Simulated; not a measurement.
**AlGaAs2 (zincblende [001] superlattice): the gap up the ladder of methods**

Wanted: a ladder of band gaps for AlGaAs2 (zincblende [001] superlattice), from density functionals to G0W0.

Main program and level: unnamed code; density functionals, hybrids and G0W0, plane waves, PAW.

## 1. The starting structure

The cell holds 16 atoms: 4 Ga, 8 As and 4 Al. Cell: a = 4.012 Å, b = 4.012 Å, c = 22.617 Å, α = 90.0°, β = 90.0°, γ = 90.0°. It derives from GaAs. Regions: GaAs, 8 atoms (4 Ga and 4 As); AlAs, 8 atoms (4 Al and 4 As). The structure's axis is c.

As a file:

```cif
data_structure
_symmetry_space_group_name_H-M 'P 1'
_symmetry_Int_Tables_number 1
_cell_length_a 4.0119
_cell_length_b 4.0119
_cell_length_c 22.6165
_cell_angle_alpha 90.000
_cell_angle_beta 90.000
_cell_angle_gamma 90.000
_cell_volume 364.02
loop_
_atom_site_label
_atom_site_type_symbol
_atom_site_fract_x
_atom_site_fract_y
_atom_site_fract_z
_atom_site_occupancy
Ga1 Ga 0.00000 0.00000 0.03155 1
As2 As 0.50000 0.00000 0.09387 1
Ga3 Ga 0.50000 0.50000 0.15616 1
As4 As 0.00000 0.50000 0.21847 1
Ga5 Ga 0.00000 0.00000 0.28079 1
As6 As 0.50000 0.00000 0.34308 1
Ga7 Ga 0.50000 0.50000 0.40540 1
As8 As 0.00000 0.50000 0.46793 1
Al9 Al 0.00000 0.00000 0.53042 1
As10 As 0.50000 0.00000 0.59309 1
Al11 Al 0.50000 0.50000 0.65578 1
As12 As 0.00000 0.50000 0.71848 1
Al13 Al 0.00000 0.00000 0.78117 1
As14 As 0.50000 0.00000 0.84386 1
Al15 Al 0.50000 0.50000 0.90653 1
As16 As 0.00000 0.50000 0.96902 1
```

The structure was relaxed with PBEsol. The runs that relaxed it are not among those shown. The default PAW set here is soft_2. Its files were made with PBE.

## 2. PBEsol on the 6×6×2 mesh

Levels along a band path and on the mesh show where this functional puts the band edges.

This step: DFT, PBEsol, plane waves, PAW.

input.yaml

```yaml
crystal:
  lattice:
    - [4.0118785225, 0.0, 0.0]
    - [0.0, 4.0119350278, 0.0]
    - [0.0, 0.0, 22.6165437111]
  atoms:
    - { symbol: Ga, position: [0.0, 0.0, 0.0315546965] }
    - { symbol: As, position: [0.5, 0.0, 0.0938715854] }
    - { symbol: Ga, position: [0.5, 0.5, 0.1561601934] }
    - { symbol: As, position: [0.0, 0.5, 0.2184744516] }
    - { symbol: Ga, position: [0.0, 0.0, 0.2807878426] }
    - { symbol: As, position: [0.5, 0.0, 0.3430783812] }
    - { symbol: Ga, position: [0.5, 0.5, 0.4053951285] }
    - { symbol: As, position: [0.0, 0.5, 0.4679348848] }
    - { symbol: Al, position: [0.0, 0.0, 0.5304173579] }
    - { symbol: As, position: [0.5, 0.0, 0.5930920996] }
    - { symbol: Al, position: [0.5, 0.5, 0.6557829735] }
    - { symbol: As, position: [0.0, 0.5, 0.7184768723] }
    - { symbol: Al, position: [0.0, 0.0, 0.7811693708] }
    - { symbol: As, position: [0.5, 0.0, 0.8438610855] }
    - { symbol: Al, position: [0.5, 0.5, 0.9065338597] }
    - { symbol: As, position: [0.0, 0.5, 0.9690166248] }
kpoints:
  mp_grid: { grid: [6, 6, 2] }
  band_path:
    path:
      - [[0.0, 0.0, 0.0], [0.5, 0.0, 0.0], [0.5, 0.5, 0.0], [0.0, 0.5, 0.0], [0.0, 0.0, 0.0], [0.0, 0.0, 0.5], [0.5, 0.0, 0.5], [0.5, 0.5, 0.5], [0.0, 0.5, 0.5], [0.0, 0.0, 0.5]]
      - [[0.5, 0.0, 0.0], [0.5, 0.0, 0.5]]
      - [[0.0, 0.5, 0.0], [0.0, 0.5, 0.5]]
      - [[0.5, 0.5, 0.0], [0.5, 0.5, 0.5]]
    npoints: 10
hamiltonian:
  xc: pbesol
scf:
  occupations: { method: fermi_dirac, width: 0.02 }
  n_extra_bands: 9
output:
  eigenvalues: true
  forces: true
  stress: true
  write_density: true
  write_potential: true
  elf: true
  volumetric_format: npy
```

On the command line:

```bash
dft run input.yaml --threads 3 --pin off --max-ram 92160MiB --backend cuda --events-out ev --progress --plain --runs-dir out --devices 1 --max-vram 13GiB  # rebuilt from the run's record
```

Numbers of over 12 decimals in the logs are rounded to 6 here.

The program printed:

```text
Warning: 4 symmetry operations that the atoms keep within the bar at which the run's group was sought (crystal.symmetry.tolerance 1.0e-5, or twice it) were not taken beside the 4 unitary ones that the detection took (of a slab, those that keep its plane). If the more symmetric cell is meant, write the vectors of crystal.lattice to more decimals, or, with the positions in fractional coordinates, give it by lengths and [...]
scf.n_extra_bands = 9 over 92 filled bands (N_el = 184.0): the run solves 101 bands
GPUs: using 1 of 1 available (devices: 1).
Engine: dft, x86_64-unknown-linux-gnu
Pseudopotentials: kind: paw
Pseudopotential: Ga, paw, valence charge 13, recommended cutoff 420 eV (normal), Ga.paw
Pseudopotential: As, paw, valence charge 15, recommended cutoff 420 eV (normal), As.paw
Pseudopotential: Al, paw, valence charge 3, recommended cutoff 420 eV (normal), Al.paw
Functional definition: PBEsol
  exchange = pbesol_x
  correlation = pbesol_c
device memory: the entry about to start is reckoned to put 6.9 GiB on a device that reports 55.1 GiB free (of which the cap on the GPU budget leaves the run 13.0 GiB)
GPU FFT provider: cuFFT
GPU libraries: cuBLAS 13.8.2, cuFFT 12.4.0, cuSOLVER 12.3.4
Crystal: 16 atoms, lattice volume = 364.022 Å³
Basis set: ecut = 420 eV, 7107 PW (Γ), exchange–correlation on 54×54×320 points (8 copies of the dense FFT grid, shifted against one another)
Bands: 101, of which v1, the nominal top of the filled ones, is band 92 counted from 1 (91 counted from 0)
Symmetry: 4 space group operations
k-points: 32 of 72
Non-local potential: Ga, projectors of the file, l = 0: 2, l = 1: 2, l = 2: 3, l = 3: 1
Non-local potential: As, projectors of the file, l = 0: 2, l = 1: 2, l = 2: 3, l = 3: 1
Non-local potential: Al, projectors of the file, l = 0: 2, l = 1: 2, l = 2: 1
PAW form: soft (Blöchl's): semilocal exchange-correlation on the pseudo side does not see the compensation charge
PAW frozen core: Ga, regenerated for the run's functional, and the local potential with it (the file was generated under x = pbe(κ = 0.804, μ = 0.219515), c = pbe(β = 0.066725))
PAW frozen core: As, regenerated for the run's functional, and the local potential with it (the file was generated under x = pbe(κ = 0.804, μ = 0.219515), c = pbe(β = 0.066725))
PAW frozen core: Al, regenerated for the run's functional, and the local potential with it (the file was generated under x = pbe(κ = 0.804, μ = 0.219515), c = pbe(β = 0.066725))
PAW one-centre angular grid: Ga, 590 points (default); XC on 64 Gauss nodes
PAW one-centre angular grid: As, 590 points (default); XC on 64 Gauss nodes
PAW one-centre angular grid: Al, 110 points (default); XC on 64 Gauss nodes
Initial density: superposition of atomic densities (neutral atoms: chi_scale 0, normalization atom), corrected by the library's trained network
Initial wavefunctions: pseudopotential atomic-orbital guess
GPU buffer pool allocated for 116640 grid points (all kernels)
GPU transforms: local potential and band sums: pruned to the plane-wave sphere, on 27×27×160
Functional: x = pbesol(κ = 0.804, μ = 0.123457), c = pbesol(β = 0.046)
SCF iter   1: F=—  HF=-55581.166703 eV  |F-HF|=—  |Δ(HF+E_count)|=         —  Δρ=2.94e-3  dr2=5.69e-2  ethr=1.77e-3  ⟨swp⟩=6.4  Hψ=12341  notcnv=0
preconditioner: auto → Resta (q_TF=auto, 2.435 Å⁻¹)  ε∞=4.0  [insulator: Δε(μ)=0.995 eV  Ē_g=11.372 eV  σ=0.020 eV  W_gap=1.00  n_scr=96 (ndim 8)  ℏωp=19.8 eV  f_vac=0.039  D(μ)=0.00/eV (n_scr^D=0)  ε∞_Penn≈4.0]
SCF iter   2: F=—  HF=-55581.147037 eV  |F-HF|=—  |Δ(HF+E_count)|=   1.97e-2  Δρ=1.63e-3  dr2=1.58e-2  ethr=3.09e-5  ⟨swp⟩=3.0  Hψ=6810  notcnv=0  defer=68
SCF iter   3: F=—  HF=-55581.145463 eV  |F-HF|=—  |Δ(HF+E_count)|=   1.57e-3  Δρ=5.63e-4  dr2=3.24e-3  ethr=8.59e-6  ⟨swp⟩=2.6  Hψ=4689  notcnv=0  defer=68
SCF iter   4: F=—  HF=-55581.145789 eV  |F-HF|=—  |Δ(HF+E_count)|=   3.25e-4  Δρ=2.03e-4  dr2=5.31e-4  ethr=1.76e-6  ⟨swp⟩=2.0  Hψ=4945  notcnv=0  defer=68
SCF iter   5: F=—  HF=-55581.145043 eV  |F-HF|=—  |Δ(HF+E_count)|=   7.46e-4  Δρ=1.10e-4  dr2=4.66e-5  ethr=2.89e-7  ⟨swp⟩=2.0  Hψ=4828  notcnv=0  defer=68
SCF iter   6: F=—  HF=-55581.145885 eV  |F-HF|=—  |Δ(HF+E_count)|=   8.42e-4  Δρ=2.23e-5  dr2=1.89e-6  ethr=2.53e-8  ⟨swp⟩=2.0  Hψ=5678  notcnv=0  defer=68
SCF iter   7: F=—  HF=-55581.145888 eV  |F-HF|=—  |Δ(HF+E_count)|=   2.46e-6  Δρ=8.69e-6  dr2=2.48e-7  ethr=1.03e-9  ⟨swp⟩=2.0  Hψ=6108  notcnv=0  defer=68
SCF iter   8: F=-55581.145888 eV  HF=-55581.145888 eV  |F-HF|=1.30e-8  |Δ(HF+E_count)|=   3.33e-8  Δρ=3.02e-6  dr2=2.48e-8  ethr=5.43e-11  ⟨swp⟩=12.8  Hψ=26761  notcnv=0
SCF 1 converged in 8 iterations: F = -55581.145888 eV  dr2 = 2.48e-8
[...]
device memory: the entry about to start is reckoned to put 6.4 GiB on a device that reports 58.4 GiB free (of which the cap on the GPU budget leaves the run 13.0 GiB)
NSCF: frozen V_eff on 124 k-points
SCF converged after 8 iterations
Free energy (F): -55581.145888 eV
Harris-Foulkes:  -55581.145888 eV  (|F-HF|=1.30e-8)
Internal energy: -55581.145888 eV  (E = F + TS)
E sigma→0 (E₀):  -55581.145888 eV
Fermi energy:    7.660114 eV
--- Per-component energies (eV) ---
  E_band       = -2375.605515
  E_kinetic    = 1383.572234
  E_local      = -33415.514581  (includes V_loc(G=0)·N_el)
  E_nonlocal   = -3599.448216
  E_hartree    = 17027.443394
  E_xc         = -1060.468666
  E_vxc        = -982.524993  (∫ρ·V_xc dr)
  E_paw        = -23964.389431  (= ΣΔE_a)
  E_vpaw       = 183.433404  (= ΣTr[D̂ρ^β])
  E_aug_tail   = -0.000505  (compensation charges beyond the density's cutoff)
  E_ewald      = -11963.600012
  E_core_change = 11.259897  (= ΣΔE_core)
  E_smearing   = -0.000000  (= −TS)
  E_closure    = -0.000000  (closes the sum)
  Σ components = -55581.145888   (vs F -55581.145888, Δ=0.00e0)
--- Forces (eV/Å), atoms counted from 1 ---
  atom   1  Ga     0.00000000    -0.00000000    -0.00119559
  atom   2  As     0.00000000    -0.00000000    -0.00019315
  atom   3  Ga     0.00000000    -0.00000000     0.00006759
  atom   4  As    -0.00000000     0.00000000     0.00003152
  atom   5  Ga    -0.00000000     0.00000000     0.00005138
  atom   6  As    -0.00000000     0.00000000     0.00019288
  atom   7  Ga     0.00000000     0.00000000     0.00115987
  atom   8  As     0.00000000    -0.00000000    -0.00005811
  atom   9  Al     0.00000000    -0.00000000     0.00032303
  atom  10  As     0.00000000    -0.00000000     0.00022343
  atom  11  Al    -0.00000000     0.00000000     0.00003843
  atom  12  As     0.00000000     0.00000000    -0.00004382
  atom  13  Al    -0.00000000     0.00000000    -0.00004674
  atom  14  As    -0.00000000     0.00000000    -0.00030959
  atom  15  Al     0.00000000    -0.00000000    -0.00031167
  atom  16  As    -0.00000000    -0.00000000     0.00007017
  max |Σ_I F_I| component: 3.74e-7 eV/Å
--- Stress (GPa, compression-positive) ---
        0.003093       0.000000      -0.000000
        0.000000       0.001658       0.000000
       -0.000000       0.000000       0.004237
  P = ⅓ Tr σ = 0.0030 GPa (0.030 kbar)
--- Band table (eV; the first three rows and the last of 32) ---
  k-point 0: bands = [... 88 lower, 6.5244, 7.1164, 7.1416, 7.1417, 8.1612, 8.3489, 8.6051, 8.7342, ... 5 higher]
  k-point 1: bands = [... 88 lower, 6.7931, 6.7932, 7.0692, 7.0694, 8.3198, 8.5641, 8.6428, 8.8770, ... 5 higher]
  k-point 2: bands = [... 88 lower, 6.5379, 6.6957, 6.7502, 7.0510, 8.7859, 9.0538, 9.1331, 9.1754, ... 5 higher]
  k-point 31: bands = [... 88 lower, 4.5394, 4.5589, 4.5640, 4.5765, 8.5526, 8.6094, 8.8836, 8.9131, ... 5 higher]
```

Elapsed: 17 s, on 1 × NVIDIA H100 80GB HBM3 (shared by 6 runs) with 3 threads of AMD EPYC 7R13 (Zen 3), shared host; peak memory 1.5 GiB.

This step gave:

```yaml
pressure: 0.002996 GPa
filled_bands: 92
gap: 1.019 eV
valence_top_at: Γ
conduction_bottom_at: Γ
least_direct_gap: 1.019 eV
```

Over mesh and path the gap is 1.019 eV, direct, at k = Γ. The program's warnings for this run: near symmetry operations not taken.

## 3. PBEsol+SOC on the 6×6×2 mesh

This run has two-component orbitals with spin-orbit coupling.

This step: DFT, PBEsol with spin-orbit coupling, plane waves, PAW.

input.yaml, the sections that differ from step 2:

```yaml
kpoints:
  mp_grid: { grid: [6, 6, 2] }
  band_path:
    path:
      - [0.0, 0.0, 0.0]
      - [0.5, 0.0, 0.0]
      - [0.5, 0.5, 0.0]
      - [0.0, 0.5, 0.0]
      - [0.0, 0.0, 0.5]
      - [0.5, 0.0, 0.5]
      - [0.5, 0.5, 0.5]
      - [0.0, 0.5, 0.5]
    npoints: 1
scf:
  occupations: { method: fermi_dirac, width: 0.02 }
  n_extra_bands: 18
magnetization:
  noncollinear: true
  spin_orbit: true
output:
  eigenvalues: true
  forces: true
  stress: true
# crystal, hamiltonian: as in step 2
```

The program printed:

```text
[...]
GPUs: using 1 of 1 available (devices: 1).
[...]
non-collinear run that drives no moment, with spin-orbit: no starting moment large enough to seed its density (crystal.atoms[].spin), no starting occupations that ask for one, no magnetisation constraint and no magnetic field, so the semilocal B_xc is pinned to zero
[...]
GPU FFT provider: cuFFT
GPU libraries: cuBLAS 13.8.2, cuFFT 12.4.0, cuSOLVER 12.3.4
Crystal: 16 atoms, lattice volume = 364.022 Å³
Basis set: ecut = 420 eV, 7107 PW (Γ), exchange–correlation on 54×54×320 points (8 copies of the dense FFT grid, shifted against one another)
Bands: 202, of which v1, the nominal top of the filled ones, is band 184 counted from 1 (183 counted from 0)
Symmetry: 4 space group operations + 4 with time reversal
k-points: 32 of 72
[...]
atom   8  As    -0.00000000     0.00000000    -0.00051573
[...]
atom  13  Al    -0.00000000     0.00000000    -0.00004931
  atom  14  As     0.00000000     0.00000000    -0.00029987
  atom  15  Al     0.00000000    -0.00000000    -0.00030470
  atom  16  As     0.00000000    -0.00000000     0.00053195
  max |Σ_I F_I| component: 7.33e-7 eV/Å
--- Stress (GPa, compression-positive) ---
       -0.002188       0.000000       0.000000
        0.000000      -0.003624      -0.000000
        0.000000      -0.000000      -0.000138
  P = ⅓ Tr σ = -0.0020 GPa (-0.020 kbar)
--- Band table (eV; the first three rows and the last of 32) ---
  k-point 0: bands = [... 180 lower, 7.2271, 7.2271, 7.2461, 7.2461, 8.1630, 8.1630, 8.3486, 8.3486, ... 14 higher]
  k-point 1: bands = [... 180 lower, 7.0049, 7.0049, 7.1694, 7.1694, 8.3193, 8.3193, 8.5665, 8.5665, ... 14 higher]
  k-point 2: bands = [... 180 lower, 6.7634, 6.7694, 7.0705, 7.0740, 8.7814, 8.7896, 9.0503, 9.0580, ... 14 higher]
  k-point 31: bands = [... 180 lower, 4.6081, 4.6081, 4.6161, 4.6161, 8.5515, 8.5515, 8.6086, 8.6086, ... 14 higher]
[key lines of the parts left out:]
SCF converged after 10 iterations
Magnetization: |M| = 0.0000 μB,  M = (+0.0000, +0.0000, +0.0000) μB
Free energy (F): -55582.424385 eV
Fermi energy:    7.707987 eV
```

It took 21 s on 1 × NVIDIA H100 80GB HBM3 (shared by 6 runs) with 3 threads; peak memory 1.5 GiB; 40 s of CPU time.

This step gave:

| Quantity | Value |
| --- | --- |
| pressure | -0.001984 GPa |
| gap | 0.9168 eV |
| valence top at | Γ |
| conduction bottom at | Γ |
| least direct gap | 0.9168 eV |

Over mesh and listed points the gap is 0.917 eV, direct, at k = Γ. PBEsol+SOC against PBEsol: 0.917 − 1.019 = −0.102 eV, with the same mesh, set of files (read in its fully relativistic form for the spin-orbit run) and cutoff, and both edges at the same k points. The spin-orbit run sees mesh and listed points alone, so its gap is an upper bound: the coupling can move an edge off these points, the more so as this crystal has no centre of inversion, and the change over the zone, its sign included where it is small, is not known. The program's warnings for this run: near symmetry operations not taken.

## 4. HSE06 on the 4×4×1 mesh

HSE06 mixes in a quarter of exact exchange at short range.

This step: DFT, HSE06, plane waves, PAW.

Changes to input.yaml since step 3:

```diff
@@ -23,3 +23,3 @@
 kpoints:
-  mp_grid: { grid: [6, 6, 2] }
+  mp_grid: { grid: [4, 4, 1] }
   band_path:
@@ -36,12 +36,7 @@
 hamiltonian:
-  xc: pbesol
+  xc: hse06
 scf:
-  occupations: { method: fermi_dirac, width: 0.02 }
-  n_extra_bands: 18
-magnetization:
-  noncollinear: true
-  spin_orbit: true
+  occupations: { method: fixed }
+  n_extra_bands: 9
 output:
   eigenvalues: true
-  forces: true
-  stress: true
```

The program printed:

```text
[...]
GPUs: using 1 of 1 available (devices: 1).
[...]
davidson cushion auto → on  (no smearing: the cushion is to keep the highest requested band from converging to the state above it; pin scf.eigensolver.cushion to override)
[...]
GPU FFT provider: cuFFT
GPU libraries: cuBLAS 13.8.2, cuFFT 12.4.0, cuSOLVER 12.3.4
Crystal: 16 atoms, lattice volume = 364.022 Å³
Basis set: ecut = 420 eV, 7107 PW (Γ)
[...]
E sigma→0 (E₀):  -56151.386308 eV
Fermi energy:    6.835219 eV
[...]
--- Band table (eV; the first three rows and the last of 9) ---
  k-point 0: bands = [... 88 lower, 6.1799, 6.8331, 6.8351, 6.8352, 8.7286, 8.8685, 9.0457, 9.1776, ... 5 higher]
  k-point 1: bands = [... 88 lower, 6.1697, 6.2026, 6.2205, 6.5905, 9.4524, 9.5192, 9.6023, 9.8487, ... 5 higher]
  k-point 2: bands = [... 88 lower, 5.7585, 5.7621, 5.7642, 5.7648, 9.0312, 9.0573, 10.0665, 10.0784, ... 5 higher]
  k-point 8: bands = [... 88 lower, 4.1731, 4.1768, 4.1801, 4.1802, 8.8102, 8.8396, 9.4331, 9.4332, ... 5 higher]
[key lines of the parts left out:]
Free energy (F): -56151.386308 eV
```

Wall time 66 s (1 × NVIDIA H100 80GB HBM3 (shared by 6 runs) with 3 threads); peak memory 1.9 GiB.

Numbers from this step:

| Quantity | Value |
| --- | --- |
| gap | 1.893 eV |
| valence top at | Γ |
| conduction bottom at | Γ |
| least direct gap | 1.893 eV |
| exact-exchange fraction | 0.25 |

Over mesh and listed points the gap is 1.893 eV, direct, at k = Γ. HSE06 against PBEsol: 1.893 − 1.019 = +0.874 eV. The runs also differ in mesh (6×6×2 and 4×4×1), so how much of this comes from the functional alone is not known. The program's warnings for this run: near symmetry operations not taken.

[end of part 1 of 2]

[Paths, hosts, dates, memory and timing lines, banners, echoed tables and standing remarks are left out of the program output.]

[Logs are printed without paths, hosts, clocks, repeated set-up lines and the standing remarks that a program may print on its own settings, such as how far it seeks lower states.]

[Runs of the session that timed out or met a known fault of the program may be left out.]

[Cells called generated may have been cut or substituted from an entry of the Crystallography Open Database or the Materials Project.]

[Hosts, paths, dates, database ids (printed as entryN), source tags and the programs' standing remarks are cut or masked in the printed files.]

[Where an RPA ε∞ is given, it is that of the G0W0 mesh and is not shown converged in it. Names of k-points follow the symmetry that the program found, which can be lower than the space group named. Band edges on a path are those of the sampled points; other points can move an edge, and change direct to indirect where valleys lie close.]

[Hybrid gaps are those of their k-mesh and are not shown converged in it.]
